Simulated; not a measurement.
Level: r2SCAN, no spin polarisation; 500 eV; 5×5×2 (shifted by 0.5, 0.5, 0.5 steps) mesh; fermi-dirac occupations (width 0.1 eV); the program, fixed geometry.

Computed maps in the lattice plane spanned by a (left to right, 3.74 Å, 11 points from zero) and b (bottom to top, 3.79 Å, 11 points from zero), 91° apart, at height 0.858 along c. The fields are smooth PAW ones with compensation charges, not the true ones near nuclei.

Valence density. Digits on a logarithmic scale: 0 up to 0.03 e/Å³, each further digit a factor of 1.6, 9 from 1.3 e/Å³ up:
```
55579999744
55458998544
77655665456
99865554469
99965555579
99965554579
99854444469
77544554446
44456886544
44469999644
55579999754
```

**Question.** The cell is LaBi₂BrO₄. Which atoms lie within 0.2 Å of this plane, and where (fractions of a and b)?

**Answer.** O at (0.50, 0.98), O at (0.03, 0.50). The whole cell:
```
Br La O Bi
1.0
     3.73303   -0.01950    0.13311
    -0.01950    3.78783   -0.03556
     0.31467   -0.08407    9.27970
Br La O Bi
1 1 4 2
Direct
  0.98165 0.01124 0.49253
  0.01629 0.98441 0.99864
  0.50294 0.97866 0.85782
  0.02791 0.49994 0.84982
  0.47964 0.99086 0.14453
  0.02498 0.52490 0.14012
  0.52736 0.50489 0.72975
  0.47590 0.50235 0.26433
```

Origin: a known structure type with other elements, at an estimated volume, so it need not be a known compound. Caveats: atoms or cell far from equilibrium; f levels without a U or exact exchange are poorly placed.

Cost: the run behind this (8 atoms in its input) took 2.8 min on one thread (processor not recorded). The program was a development build.
